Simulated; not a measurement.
Input and command of a calculation (plane waves; scalar-relativistic PAW potentials unless the input names others):

```yaml
crystal:
  lattice:
    - [-1.9501708971, 1.9501708971, 6.7227435466]
    - [1.9501708971, -1.9501708971, 6.7227435466]
    - [1.9501708971, 1.9501708971, -6.7227435466]
  atoms:
    - { symbol: K, position: [0.3697158888, 0.3697158888, 0.0] }
    - { symbol: Mg, position: [0.0133532117, 0.0133532117, 0.0] }
    - { symbol: F, position: [0.8675784598, 0.8675784598, 0.0] }
    - { symbol: F, position: [0.5286262199, 0.0286262199, 0.5] }
    - { symbol: F, position: [0.0286262199, 0.5286262199, 0.5] }
basis:
  ecutwfc: 420
kpoints:
  mp_grid: { grid: [8, 8, 8] }
hamiltonian:
  xc: pbe
scf:
  occupations: { method: gaussian, width: 0.02 }
  initial_density: { chi_scale: 0.1 }
output:
  forces: true
  eigenvalues: true
  stress: true
```

```bash
dft run input.yaml --threads 1 --pin off --max-ram 2560MiB --backend cpu --events-out ev --progress --plain --runs-dir out
```

Abridged log:
```
Basis set: ecut = 420 eV, 2003 PW (Γ), FFT grids on a1+a3, a2+a3, a3, exchange–correlation on 54×54×100 points (8 copies of the dense FFT grid, shifted against one another)
Bands: 25, of which v1, the nominal top of the filled ones, is band 20 counted from 1 (19 counted from 0)
Symmetry: 8 space group operations
k-points: 59 of 512 (time reversal used)
SCF iter   1: F=—  HF=-5898.051730 eV  |F-HF|=—  |Δ(HF+E_count)|=         —  Δρ=1.11e-1  dr2=1.16e1  ethr=3.10e-3  ⟨swp⟩=8.2  Hψ=7930  notcnv=0
SCF iter   2: F=—  HF=-5894.607266 eV  |F-HF|=—  |Δ(HF+E_count)|=    3.44e0  Δρ=4.15e-2  dr2=1.85e0  ethr=3.10e-3  ⟨swp⟩=3.5  Hψ=3745  notcnv=0  defer=59
SCF iter   3: F=—  HF=-5894.121449 eV  |F-HF|=—  |Δ(HF+E_count)|=   4.86e-1  Δρ=1.57e-2  dr2=5.37e-1  ethr=3.10e-3  ⟨swp⟩=2.6  Hψ=2800  notcnv=0
automatic band count: iteration 3 solves 24 bands in place of 25: the levels show a gap, and the empty bands left out lie too high to hold charge; the band table lists the bands solved (type scf.n_extra_bands for more)
SCF iter   4: F=—  HF=-5893.950503 eV  |F-HF|=—  |Δ(HF+E_count)|=   1.71e-1  Δρ=4.52e-3  dr2=4.71e-2  ethr=1.34e-3  ⟨swp⟩=4.1  Hψ=2984  notcnv=0
SCF iter   5: F=—  HF=-5893.950201 eV  |F-HF|=—  |Δ(HF+E_count)|=   3.02e-4  Δρ=2.55e-3  dr2=5.36e-3  ethr=1.18e-4  ⟨swp⟩=4.0  Hψ=3045  notcnv=0
SCF iter   6: F=—  HF=-5893.951068 eV  |F-HF|=—  |Δ(HF+E_count)|=   8.67e-4  Δρ=1.82e-3  dr2=2.22e-3  ethr=1.34e-5  ⟨swp⟩=2.3  Hψ=2655  notcnv=0
SCF iter   7: F=—  HF=-5893.950670 eV  |F-HF|=—  |Δ(HF+E_count)|=   3.98e-4  Δρ=2.30e-4  dr2=8.33e-5  ethr=5.56e-6  ⟨swp⟩=2.1  Hψ=2463  notcnv=0
SCF iter   8: F=—  HF=-5893.950709 eV  |F-HF|=—  |Δ(HF+E_count)|=   3.94e-5  Δρ=7.98e-5  dr2=8.53e-6  ethr=2.08e-7  ⟨swp⟩=2.0  Hψ=2813  notcnv=0
SCF iter   9: F=—  HF=-5893.950708 eV  |F-HF|=—  |Δ(HF+E_count)|=   7.05e-7  Δρ=1.07e-5  dr2=1.76e-7  ethr=2.13e-8  ⟨swp⟩=2.1  Hψ=2034  notcnv=0
SCF iter  10: F=-5893.950709 eV  HF=-5893.950709 eV  |F-HF|=6.64e-9  |Δ(HF+E_count)|=   1.29e-7  Δρ=2.18e-6  dr2=5.13e-9  ethr=2.50e-10  ⟨swp⟩=6.8  Hψ=7277  notcnv=0
SCF 1 converged in 10 iterations: F = -5893.950709 eV  dr2 = 5.13e-9
SCF converged after 10 iterations
Free energy (F): -5893.950709 eV
Harris-Foulkes:  -5893.950709 eV  (|F-HF|=6.64e-9)
Internal energy: -5893.950709 eV  (E = F + TS)
E sigma→0 (E₀):  -5893.950709 eV
Fermi energy:    2.048605 eV
--- Forces (eV/Å), atoms counted from 1 ---
  atom   1  K      0.00000000     0.00000000     0.00066322
  atom   2  Mg     0.00000000     0.00000000     0.00256064
  atom   3  F      0.00000000     0.00000000    -0.00036900
  atom   4  F      0.00000000     0.00000000    -0.00138893
  atom   5  F      0.00000000     0.00000000    -0.00138893
--- Stress (GPa, compression-positive) ---
       -0.007888       0.000000       0.000000
        0.000000      -0.007888       0.000000
        0.000000       0.000000       0.046328
  P = ⅓ Tr σ = 0.0102 GPa (0.102 kbar)
```

Apart from outputs, empty bands and the relaxation, which only the reference makes, the input differs from a reference run on usual settings in scf.initial_density.chi_scale: not typed → 0.1. The reference, at the same geometry, ended its own course with pressure 0.01 GPa, largest force 0.003 eV/Å, gap on the mesh 5.10 eV. This run converged in 10 SCF iterations with an energy at zero smearing within 0.01 meV/atom of the reference's, pressure 0.01 GPa, largest force 0.003 eV/Å, gap on the mesh 5.10 eV.

Time: 19 s on 1 thread of Arm Neoverse V1 (shared host), peak memory 0.35 GiB.